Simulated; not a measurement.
**ZrPt (CsCl type): bands and what follows from them**

Aim: the bands of ZrPt (CsCl type) near the Fermi level, with what follows from them: the Fermi surface and transport coefficients.

Program: an electronic-structure code. Level of theory: DFT r²SCAN, scalar-relativistic, plane waves, PAW. These are calculated values, not measurements.

6 further runs of the same task are left out: 1 that didn't finish, 5 set aside as unsound or not needed.

### Step 1. The system as given

Symmetry: Pm-3m, No. 221, cubic system. The conventional cell has a = 3.310 Å, b = 3.310 Å, c = 3.310 Å, α = 90.00°, β = 90.00°, γ = 90.00°. Zr (site symmetry m-3m) is surrounded by 8 Pt at 2.87 Å. Around Pt (site symmetry m-3m) lie 8 Zr at 2.87 Å.

As a file:

```xyz
2
Lattice="3.3100 0.0000 0.0000 0.0000 3.3100 0.0000 0.0000 0.0000 3.3100" Properties=species:S:1:pos:R:3 pbc="T T T"
Zr    0.0000    0.0000    0.0000
Pt    1.6550    1.6550    1.6550
```

The cell is the measured one, not relaxed. At r²SCAN, an earlier run found 5.37 GPa for this cell of 18.132 Å³/atom (10×10×10 mesh), no gap. The cell is compressed at this level.

### Step 2. Bands on a fine mesh, Fermi surface

input.yaml

```yaml
crystal:
  lattice:
    - [3.3099972314, 0.0, 0.0]
    - [0.0, 3.3099972314, 0.0]
    - [0.0, 0.0, 3.3099972314]
  atoms:
    - { symbol: Zr, position: [0.0, 0.0, 0.0] }
    - { symbol: Pt, position: [0.5, 0.5, 0.5] }
basis:
  ecutwfc: 500
  ecutrho_ratio: 4
kpoints:
  mp_grid: { grid: [10, 10, 10] }
hamiltonian:
  xc: r2scan
scf:
  occupations: { method: gaussian, width: 0.05 }
output:
  forces: true
  stress: true
  eigenvalues: true
  eigenstates:
    nscf_kmesh: { grid: [18, 18, 18] }
    de_dk: true
    e_range: [-2.5, 2.5]
  write_density: true
  write_potential: true
  elf: true
  volumetric_format: npy
```

Launch:

```sh
dft run input.yaml --threads 4 --pin off --max-ram 9216MiB --backend cpu --events-out ev --progress --plain --runs-dir out
```

Standard output:

```text
Warning: RAYON_NUM_THREADS=4 ignored (pool sized by the plan → 4); use --threads N
Engine: dft, x86_64-unknown-linux-gnu
Pseudopotentials: kind: paw
Pseudopotential: Zr, paw, valence charge 12, recommended cutoff 500 eV (meta_gga), Zr.paw
Pseudopotential: Pt, paw, valence charge 18, recommended cutoff 500 eV (meta_gga), Pt.paw
Functional definition: r2SCAN
  parameter k0 = 0.174
  parameter k1 = 0.065
  parameter a1 = 4.9479
  exchange = r2scan_x(k0 = k0, k1 = k1, a1 = a1)
  correlation = r2scan_c
Crystal: 2 atoms, lattice volume = 36.265 Å³
Basis set: ecut = 500 eV, 925 PW (Γ), exchange–correlation on 100×100×100 points (64 copies of the dense FFT grid, shifted against one another)
Bands: 19, of which v1, the nominal top of the filled ones, is band 15 counted from 1 (14 counted from 0)
Symmetry: 48 space group operations
Space group: Pm-3m (ITA 221), of the structure as read, at distance tolerance 3.3e-5 Å
k-points: 56 of 1000
Non-local potential: Zr, projectors of the file, l = 0: 3, l = 1: 2, l = 2: 2, l = 3: 2
Non-local potential: Pt, projectors of the file, l = 0: 3, l = 1: 2, l = 2: 2, l = 3: 1
PAW form: soft (Blöchl's): semilocal exchange-correlation on the pseudo side does not see the compensation charge
PAW frozen core: Zr, regenerated for the run's functional (the file was generated under x = pbe(κ = 0.804, μ = 0.2195149727645171), c = pbe(β = 0.06672455060314922))
PAW frozen core: Pt, regenerated for the run's functional (the file was generated under x = pbe(κ = 0.804, μ = 0.2195149727645171), c = pbe(β = 0.06672455060314922))
PAW one-centre angular grid: Zr, 590 points (default); XC on 160 Gauss nodes
PAW one-centre angular grid: Pt, 590 points (default); XC on 160 Gauss nodes
Initial density: superposition of atomic densities (neutral atoms: chi_scale 0, normalization atom), corrected by the library's trained network
Initial wavefunctions: pseudopotential atomic-orbital guess
Functional: x = r2scan, c = r2scan; τ floored in thin density (d = 2e-4 eV/Å³)
SCF iter   1: F=—  HF=-16733.788840 eV  |F-HF|=—  |Δ(HF+E_count)|=         —  Δρ=2.00e-2  dr2=2.99e-1  dr2_τ=4.09e-2  ethr=1.77e-3  ⟨swp⟩=5.4  Hψ=4430  notcnv=0
preconditioner: auto → none  [metal: Δε(μ)=0.018 eV  Ē_g=6.309 eV  σ=0.050 eV  W_gap=0.20  n_scr=6 (ndim 8)  ℏωp=23.1 eV  f_vac=0.000  D(μ)=2.06/eV (n_scr^D=18)  sad-step TF]
SCF iter   2: F=—  HF=-16733.768784 eV  |F-HF|=—  |Δ(HF+E_count)|=   2.01e-2  Δρ=5.93e-3  dr2=2.04e-2  dr2_τ=9.67e-3  ethr=9.98e-4  ⟨swp⟩=2.0  Hψ=1715  notcnv=0  defer=12
SCF iter   3: F=—  HF=-16733.768592 eV  |F-HF|=—  |Δ(HF+E_count)|=   1.92e-4  Δρ=2.16e-3  dr2=1.11e-3  dr2_τ=4.34e-4  ethr=6.81e-5  ⟨swp⟩=2.0  Hψ=1834  notcnv=0  defer=12
SCF iter   4: F=—  HF=-16733.769040 eV  |F-HF|=—  |Δ(HF+E_count)|=   4.48e-4  Δρ=9.21e-4  dr2=2.24e-4  dr2_τ=2.85e-5  ethr=3.69e-6  ⟨swp⟩=2.6  Hψ=1566  notcnv=0  defer=12
SCF iter   5: F=—  HF=-16733.769078 eV  |F-HF|=—  |Δ(HF+E_count)|=   3.88e-5  Δρ=1.45e-4  dr2=3.28e-6  dr2_τ=6.29e-7  ethr=7.46e-7  ⟨swp⟩=2.2  Hψ=1736  notcnv=0  defer=12
SCF iter   6: F=—  HF=-16733.769091 eV  |F-HF|=—  |Δ(HF+E_count)|=   1.25e-5  Δρ=1.58e-5  dr2=8.06e-8  dr2_τ=1.23e-8  ethr=1.09e-8  ⟨swp⟩=2.0  Hψ=1729  notcnv=0  defer=12
SCF iter   7: F=—  HF=-16733.769091 eV  |F-HF|=—  |Δ(HF+E_count)|=   3.26e-8  Δρ=3.00e-6  dr2=3.30e-9  dr2_τ=2.04e-10  ethr=2.69e-10  ⟨swp⟩=2.0  Hψ=1667  notcnv=0  defer=12
SCF iter   8: F=—  HF=-16733.769091 eV  |F-HF|=—  |Δ(HF+E_count)|=   1.40e-9  Δρ=3.97e-7  dr2=7.67e-11  dr2_τ=9.61e-12  ethr=1.10e-11  ⟨swp⟩=2.1  Hψ=1665  notcnv=0  defer=12
SCF iter   9: F=-16733.769091 eV  HF=-16733.769091 eV  |F-HF|=0.00e0  |Δ(HF+E_count)|=  7.28e-12  Δρ=3.16e-8  dr2=2.56e-13  dr2_τ=5.21e-14  ethr=1.00e-12  ⟨swp⟩=6.8  Hψ=4929  notcnv=0
the search or the solves at the SCF's close seem to have found levels that the self-consistency loop had missed (the run counts 1). By its estimate they hold under 1e-12 electrons; where the run keeps them, the occupations were computed again with them
SCF 1 converged in 9 iterations: F = -16733.769091 eV  dr2 = 2.56e-13
NSCF: frozen V_eff on 220 k-points
SCF converged after 9 iterations
Free energy (F): -16733.769091 eV
Harris-Foulkes:  -16733.769091 eV  (|F-HF|=0.00e0)
Internal energy: -16733.768010 eV  (E = F + TS)
E sigma→0 (E₀):  -16733.768551 eV
Entropy (-TS):   -0.001081 eV (-0.540 meV/atom)
Fermi energy:    19.273083 eV
--- Per-component energies (eV) ---
  E_band       = -279.673433
  E_kinetic    = 973.386986
  E_local      = -2335.597308  (includes V_loc(G=0)·N_el)
  E_nonlocal   = 279.214996
  E_hartree    = 850.341303
  E_xc         = -407.997749
  E_vxc        = -552.391929  (∫ρ·V_xc dr)
  E_paw        = -12450.843273  (= ΣΔE_a)
  E_vpaw       = -379.600428  (= ΣTr[D̂ρ^β])
  E_aug_tail   = 0.000166  (compensation charges beyond the density's cutoff)
  E_vtau       = 34.631499  (kinetic-family band-sum trace: ∫τ·v_τ [+ j·A + Jᵃ·Aᵃ] dr)
  E_ewald      = -3641.876896
  E_core_change = -0.396236  (= ΣΔE_core)
  E_smearing   = -0.001081  (= −TS)
  E_closure    = 0.000000  (closes the sum)
  Σ components = -16733.769091   (vs F -16733.769091, Δ=0.00e0)
--- Forces (eV/Å), atoms counted from 1 ---
  atom   1  Zr    -0.00000000     0.00000000     0.00000000
  atom   2  Pt     0.00000000    -0.00000000    -0.00000000
  max |Σ_I F_I| component: 1.72e-29 eV/Å
--- Stress (GPa, compression-positive) ---
        5.367346       0.000000       0.000000
        0.000000       5.367346      -0.000000
        0.000000       0.000000       5.367346
  P = ⅓ Tr σ = 5.3673 GPa (53.673 kbar)
--- Band table (eV; the first three rows and the last of 56) ---
  k-point 0: bands = ["-81.6811", "-35.2885", "-35.2885", "-35.2885", "-31.9619", "-9.1006", "-9.1006", "-9.1006", "10.4736", "13.1827", "13.1827", "15.7804", "15.7804", "15.7804", "20.2097", "20.2097", "23.4129", "23.4129", "23.4129"]
  k-point 1: bands = ["-81.6810", "-35.2930", "-35.2882", "-35.2882", "-31.9572", "-9.1446", "-9.0985", "-9.0985", "10.6819", "13.2648", "13.3267", "15.7549", "15.7549", "15.8221", "20.0150", "20.2704", "22.7335", "22.7335", "23.3052"]
  k-point 2: bands = ["-81.6808", "-35.3048", "-35.2873", "-35.2873", "-31.9448", "-9.2585", "-9.0931", "-9.0931", "11.2754", "13.4991", "13.7178", "15.6940", "15.6940", "15.9358", "19.4981", "20.3031", "21.6133", "21.6133", "23.0235"]
  k-point 55: bands = ["-81.6786", "-35.3185", "-35.3185", "-35.3185", "-31.8600", "-9.4339", "-9.4339", "-9.4339", "14.6907", "14.6907", "14.6907", "16.5641", "16.5641", "16.5641", "17.3116", "17.3116", "21.4356", "23.9802", "23.9802"]
--- Fermi surface from the table of eigenstates, both spin states counted (twice the sheets' area in a run without spin) ---
  How far the three rows differ hints at the mesh's error and does not bound it.
  reading                E - E_F (eV)   area (Å⁻²)  resistivity times mean free path along x, y, z (Ω·m²), under one mean free path over the surface
  by tetrahedra               -0.0160       48.464  6.3081e-16  6.3081e-16  6.3081e-16
  by the states' slopes       -0.0090       50.196  6.0905e-16  6.0905e-16  6.0905e-16
  on every second point       -0.0216       46.016  6.6436e-16  6.6436e-16  6.6436e-16
```

It took 1.5 s on 4 threads of AMD EPYC 9R45 (Zen 5), shared host; peak memory 0.51 GiB.

This gives: volume 18.132 Å³/atom, pressure 5.37 GPa, metallic.

Bands that cross the Fermi level on the 18×18×18 mesh (edges cut at 2.5 eV from it):

| spin | band | lowest (eV) | highest (eV) |
| --- | --- | --- | --- |
| both | 15 | -1.98 | 0.94 |
| both | 16 | -1.96 | 1.05 |

Density in a lattice plane of the grid's cell (edges 3.31 and 3.31 Å, at 0.000 of the third edge), which holds Zr.

Ten even steps from ' ' (0.14 e/Å³) to '@' (4.01 e/Å³):
```
%%@@@@@@##++::..                  ..::++##@@@@@@
@@@@@@%%**==::                      ::==**%%@@@@
%%%%##**==::..                      ..::==**##%%
**++++--::..                          ..::--++++
--::::....                              ....::::
....                                          ..
                                                
                                                
                                                
                                                
                                                
                                                
                                                
....                                          ..
--::::....                              ....::::
**++++--::..                          ..::--++++
%%%%##**==::..                      ..::==**##%%
@@@@@@%%**==::                      ::==**%%@@@@
%%@@@@@@##++::..                  ..::++##@@@@@@
**##@@@@%%++--..                  ..--++%%@@@@##
```
Columns run along the first of these edges and rows up along the second, over one cell in 24 and 20 even steps from the bottom left corner. Atoms in the plane (fractional): Zr at (0.00, 0.00).

ELF in the same plane.

Ten even steps from ' ' (0.00) to '@' (0.80):
```
..--**@@@@@@##==::......::......::==##@@@@@@**--
**##%%@@@@%%**--......::::::......--**%%@@@@%%##
@@@@@@@@@@##++::....::------::....::++##@@@@@@@@
@@@@@@%%##++--....::::------::::....--++##%%@@@@
%%####++==::....::::--======--::::....::==++####
==----::......::::----======----::::......::----
............::::----==========----::::..........
........::::--------------------------::::......
....::::------====--------------====------::::..
..::::::----======--------------======----::::::
....::::------====--------------====------::::..
........::::--------------------------::::......
............::::----==========----::::..........
==----::......::::----======----::::......::----
%%####++==::....::::--======--::::....::==++####
@@@@@@%%##++--....::::------::::....--++##%%@@@@
@@@@@@@@@@##++::....::------::....::++##@@@@@@@@
**##%%@@@@%%**--......::::::......--**%%@@@@%%##
..--**@@@@@@##==::......::......::==##@@@@@@**--
  ..==%%@@@@%%==::..............::==%%@@@@%%==..
```
Columns run along the first of these edges and rows up along the second, over one cell in 24 and 20 even steps from the bottom left corner. Atoms in the plane (fractional): Zr at (0.00, 0.00).

Both are smooth fields of the valence electrons: close to the nuclei they are not physical.

ELF in the plane through atom 1 (Zr) and two of its nearest Pt neighbours, 7.2 Å on a side, that atom in the middle and its first bond to the right.

Values, 10 rows by 13 columns:
```
0.39 0.14 0.28 0.50 0.15 0.27 0.30 0.36 0.39 0.35 0.33 0.10 0.46
0.34 0.21 0.76 0.21 0.75 0.19 0.37 0.67 0.68 0.44 0.27 0.64 0.37
0.33 0.14 0.60 0.76 0.30 0.24 0.35 0.48 0.52 0.31 0.29 0.20 0.74
0.28 0.33 0.33 0.28 0.19 0.11 0.14 0.21 0.33 0.29 0.30 0.34 0.31
0.45 0.67 0.59 0.34 0.16 0.75 0.66 0.75 0.16 0.33 0.60 0.66 0.45
0.45 0.66 0.60 0.33 0.16 0.75 0.66 0.75 0.16 0.34 0.59 0.67 0.45
0.31 0.34 0.30 0.29 0.33 0.21 0.14 0.11 0.19 0.28 0.33 0.33 0.28
0.74 0.20 0.29 0.31 0.52 0.48 0.35 0.24 0.30 0.76 0.60 0.14 0.33
0.37 0.64 0.27 0.44 0.68 0.67 0.37 0.19 0.75 0.21 0.76 0.21 0.34
0.46 0.10 0.33 0.35 0.39 0.36 0.30 0.27 0.15 0.50 0.28 0.14 0.39
```
Atoms in the plane (Å from the middle): Pt (1.0, 2.7), Pt (2.9, 0.0), Pt (-2.9, 0.0), Pt (-1.0, -2.7), Zr (-1.9, 2.7), Zr (0.0, 0.0), Zr (1.9, -2.7).

### Step 3. States of the whole zone by energy, transport at constant relaxation time

Changes to input.yaml since step 2:

```diff
@@ -21,9 +21,2 @@
   eigenvalues: true
-  eigenstates:
-    nscf_kmesh: { grid: [18, 18, 18] }
-    de_dk: true
-    e_range: [-2.5, 2.5]
-  write_density: true
-  write_potential: true
-  elf: true
-  volumetric_format: npy
+  states_by_energy: { minimum_broadening: 0.025 }
```

Launch:

```sh
dft run input.yaml --threads 4 --pin off --max-ram 9216MiB --backend cpu --events-out ev --progress --plain --runs-dir out
```

Standard output:

```text
Warning: RAYON_NUM_THREADS=4 ignored (pool sized by the plan → 4); use --threads N
Engine: dft, x86_64-unknown-linux-gnu
Pseudopotentials: kind: paw
Pseudopotential: Zr, paw, valence charge 12, recommended cutoff 500 eV (meta_gga), Zr.paw
Pseudopotential: Pt, paw, valence charge 18, recommended cutoff 500 eV (meta_gga), Pt.paw
Functional definition: r2SCAN
  parameter k0 = 0.174
  parameter k1 = 0.065
  parameter a1 = 4.9479
  exchange = r2scan_x(k0 = k0, k1 = k1, a1 = a1)
  correlation = r2scan_c
Crystal: 2 atoms, lattice volume = 36.265 Å³
Basis set: ecut = 500 eV, 925 PW (Γ), exchange–correlation on 100×100×100 points (64 copies of the dense FFT grid, shifted against one another)
Bands: 19, of which v1, the nominal top of the filled ones, is band 15 counted from 1 (14 counted from 0)
Symmetry: 48 space group operations
Space group: Pm-3m (ITA 221), of the structure as read, at distance tolerance 3.3e-5 Å
k-points: 56 of 1000
Non-local potential: Zr, projectors of the file, l = 0: 3, l = 1: 2, l = 2: 2, l = 3: 2
Non-local potential: Pt, projectors of the file, l = 0: 3, l = 1: 2, l = 2: 2, l = 3: 1
PAW form: soft (Blöchl's): semilocal exchange-correlation on the pseudo side does not see the compensation charge
PAW frozen core: Zr, regenerated for the run's functional (the file was generated under x = pbe(κ = 0.804, μ = 0.2195149727645171), c = pbe(β = 0.06672455060314922))
PAW frozen core: Pt, regenerated for the run's functional (the file was generated under x = pbe(κ = 0.804, μ = 0.2195149727645171), c = pbe(β = 0.06672455060314922))
PAW one-centre angular grid: Zr, 590 points (default); XC on 160 Gauss nodes
PAW one-centre angular grid: Pt, 590 points (default); XC on 160 Gauss nodes
Initial density: superposition of atomic densities (neutral atoms: chi_scale 0, normalization atom), corrected by the library's trained network
Initial wavefunctions: pseudopotential atomic-orbital guess
Functional: x = r2scan, c = r2scan; τ floored in thin density (d = 2e-4 eV/Å³)
SCF iter   1: F=—  HF=-16733.788840 eV  |F-HF|=—  |Δ(HF+E_count)|=         —  Δρ=2.00e-2  dr2=2.99e-1  dr2_τ=4.09e-2  ethr=1.77e-3  ⟨swp⟩=5.4  Hψ=4430  notcnv=0
preconditioner: auto → none  [metal: Δε(μ)=0.018 eV  Ē_g=6.309 eV  σ=0.050 eV  W_gap=0.20  n_scr=6 (ndim 8)  ℏωp=23.1 eV  f_vac=0.000  D(μ)=2.06/eV (n_scr^D=18)  sad-step TF]
SCF iter   2: F=—  HF=-16733.768784 eV  |F-HF|=—  |Δ(HF+E_count)|=   2.01e-2  Δρ=5.93e-3  dr2=2.04e-2  dr2_τ=9.67e-3  ethr=9.98e-4  ⟨swp⟩=2.0  Hψ=1715  notcnv=0  defer=12
SCF iter   3: F=—  HF=-16733.768592 eV  |F-HF|=—  |Δ(HF+E_count)|=   1.92e-4  Δρ=2.16e-3  dr2=1.11e-3  dr2_τ=4.34e-4  ethr=6.81e-5  ⟨swp⟩=2.0  Hψ=1834  notcnv=0  defer=12
SCF iter   4: F=—  HF=-16733.769040 eV  |F-HF|=—  |Δ(HF+E_count)|=   4.48e-4  Δρ=9.21e-4  dr2=2.24e-4  dr2_τ=2.85e-5  ethr=3.69e-6  ⟨swp⟩=2.6  Hψ=1566  notcnv=0  defer=12
SCF iter   5: F=—  HF=-16733.769078 eV  |F-HF|=—  |Δ(HF+E_count)|=   3.88e-5  Δρ=1.45e-4  dr2=3.28e-6  dr2_τ=6.29e-7  ethr=7.46e-7  ⟨swp⟩=2.2  Hψ=1736  notcnv=0  defer=12
SCF iter   6: F=—  HF=-16733.769091 eV  |F-HF|=—  |Δ(HF+E_count)|=   1.25e-5  Δρ=1.59e-5  dr2=8.06e-8  dr2_τ=1.22e-8  ethr=3.33e-10  ⟨swp⟩=4.1  Hψ=4889  notcnv=0
SCF iter   7: F=-16733.769091 eV  HF=-16733.769091 eV  |F-HF|=8.33e-10  |Δ(HF+E_count)|=   3.10e-8  Δρ=3.07e-6  dr2=3.58e-9  dr2_τ=2.97e-10  ethr=2.69e-10  ⟨swp⟩=2.0  Hψ=3656  notcnv=0
the search or the solves at the SCF's close seem to have found levels that the self-consistency loop had missed (the run counts 1). By its estimate they hold under 1e-12 electrons; where the run keeps them, the occupations were computed again with them
SCF 1 converged in 7 iterations: F = -16733.769091 eV  dr2 = 3.58e-9
NSCF: frozen V_eff on 8 k-points
SCF converged after 7 iterations
Free energy (F): -16733.769091 eV
Harris-Foulkes:  -16733.769091 eV  (|F-HF|=8.33e-10)
Internal energy: -16733.768010 eV  (E = F + TS)
E sigma→0 (E₀):  -16733.768551 eV
Entropy (-TS):   -0.001081 eV (-0.540 meV/atom)
Fermi energy:    19.273094 eV
--- Per-component energies (eV) ---
  E_band       = -279.672779
  E_kinetic    = 973.386594
  E_local      = -2335.595024  (includes V_loc(G=0)·N_el)
  E_nonlocal   = 279.214471
  E_hartree    = 850.339580
  E_xc         = -407.997718
  E_vxc        = -552.391888  (∫ρ·V_xc dr)
  E_paw        = -12450.842948  (= ΣΔE_a)
  E_vpaw       = -379.600183  (= ΣTr[D̂ρ^β])
  E_aug_tail   = 0.000166  (compensation charges beyond the density's cutoff)
  E_vtau       = 34.631495  (kinetic-family band-sum trace: ∫τ·v_τ [+ j·A + Jᵃ·Aᵃ] dr)
  E_ewald      = -3641.876896
  E_core_change = -0.396236  (= ΣΔE_core)
  E_smearing   = -0.001081  (= −TS)
  E_closure    = 0.000000  (closes the sum)
  Σ components = -16733.769091   (vs F -16733.769091, Δ=0.00e0)
--- Forces (eV/Å), atoms counted from 1 ---
  atom   1  Zr    -0.00000000     0.00000000    -0.00000000
  atom   2  Pt     0.00000000     0.00000000     0.00000000
  max |Σ_I F_I| component: 1.43e-29 eV/Å
--- Stress (GPa, compression-positive) ---
        5.367262       0.000000       0.000000
        0.000000       5.367262       0.000000
        0.000000       0.000000       5.367262
  P = ⅓ Tr σ = 5.3673 GPa (53.673 kbar)
--- Band table (eV; the first three rows and the last of 56) ---
  k-point 0: bands = ["-81.6810", "-35.2885", "-35.2885", "-35.2885", "-31.9619", "-9.1006", "-9.1006", "-9.1006", "10.4736", "13.1827", "13.1827", "15.7804", "15.7804", "15.7804", "20.2098", "20.2098", "23.4129", "23.4129", "23.4129"]
  k-point 1: bands = ["-81.6810", "-35.2930", "-35.2881", "-35.2881", "-31.9572", "-9.1447", "-9.0985", "-9.0985", "10.6819", "13.2649", "13.3267", "15.7549", "15.7549", "15.8222", "20.0150", "20.2705", "22.7335", "22.7335", "23.3052"]
  k-point 2: bands = ["-81.6807", "-35.3047", "-35.2873", "-35.2873", "-31.9448", "-9.2585", "-9.0931", "-9.0931", "11.2755", "13.4991", "13.7178", "15.6940", "15.6940", "15.9358", "19.4981", "20.3031", "21.6133", "21.6133", "23.0235"]
  k-point 55: bands = ["-81.6785", "-35.3185", "-35.3185", "-35.3185", "-31.8600", "-9.4339", "-9.4339", "-9.4339", "14.6907", "14.6907", "14.6907", "16.5641", "16.5641", "16.5641", "17.3116", "17.3116", "21.4356", "23.9802", "23.9802"]
```

Wall time 13 s (4 threads of AMD EPYC 9R45 (Zen 5), shared host); peak memory 0.94 GiB.

Result: volume 18.132 Å³/atom, pressure 5.37 GPa, no gap.

A script then sums the file of states by energy over Fermi windows, for rigid-band transport at a constant relaxation time τ. Negative carriers are holes, and the chemical potential counts from the run's Fermi level:

| T (K) | electrons added (10¹⁹ cm⁻³) | chemical potential (eV) | σ/τ xx (10²⁰/Ω m s) | Seebeck xx (μV/K) | Lorenz xx (10⁻⁸ V²/K²) |
| --- | --- | --- | --- | --- | --- |
| 300 | 0 | -0.012 | 10.4 | 2 | 2.46 |
| 300 | 1 | -0.011 | 10.4 | 2 | 2.46 |
| 300 | -1 | -0.012 | 10.4 | 2 | 2.46 |
| 300 | 10 | -0.010 | 10.4 | 2 | 2.46 |
| 300 | -10 | -0.013 | 10.4 | 2 | 2.46 |
| 300 | 100 | 0.008 | 10.3 | 2 | 2.46 |
| 300 | -100 | -0.031 | 10.5 | 3 | 2.46 |
| 600 | 0 | -0.010 | 10.4 | 4 | 2.46 |
| 600 | 1 | -0.010 | 10.4 | 4 | 2.46 |
| 600 | -1 | -0.010 | 10.4 | 4 | 2.46 |
| 600 | 10 | -0.008 | 10.4 | 4 | 2.46 |
| 600 | -10 | -0.012 | 10.4 | 4 | 2.46 |
| 600 | 100 | 0.009 | 10.4 | 4 | 2.46 |
| 600 | -100 | -0.030 | 10.5 | 5 | 2.46 |
| 900 | 0 | -0.010 | 10.5 | 6 | 2.44 |
| 900 | 1 | -0.010 | 10.5 | 6 | 2.44 |
| 900 | -1 | -0.011 | 10.5 | 6 | 2.44 |
| 900 | 10 | -0.008 | 10.5 | 6 | 2.44 |
| 900 | -10 | -0.012 | 10.5 | 6 | 2.44 |
| 900 | 100 | 0.009 | 10.4 | 6 | 2.45 |
| 900 | -100 | -0.030 | 10.5 | 6 | 2.44 |

### Step 4. What came out

| quantity | value |
| --- | --- |
| Fermi-surface area, spins summed | 48.46 Å⁻² |
| resistivity × mean free path, xx and zz | 0.63, 0.63 × 10⁻¹⁵ Ω m² |
| largest S²σ/τ along x | at 900 K with 100 × 10¹⁹ cm⁻³ holes, S = 6 μV/K |

**Reading.** On the fine mesh the Fermi surface has sheets from 2 bands. Among the cases computed, S²σ/τ along x is largest at 900 K for hole doping of 100 × 10¹⁹ cm⁻³. That is the edge of the range tried, not a located peak. Spin–orbit coupling is left out, though the cell holds Pt; in elements this heavy it can shift levels and gaps by tenths of an eV.
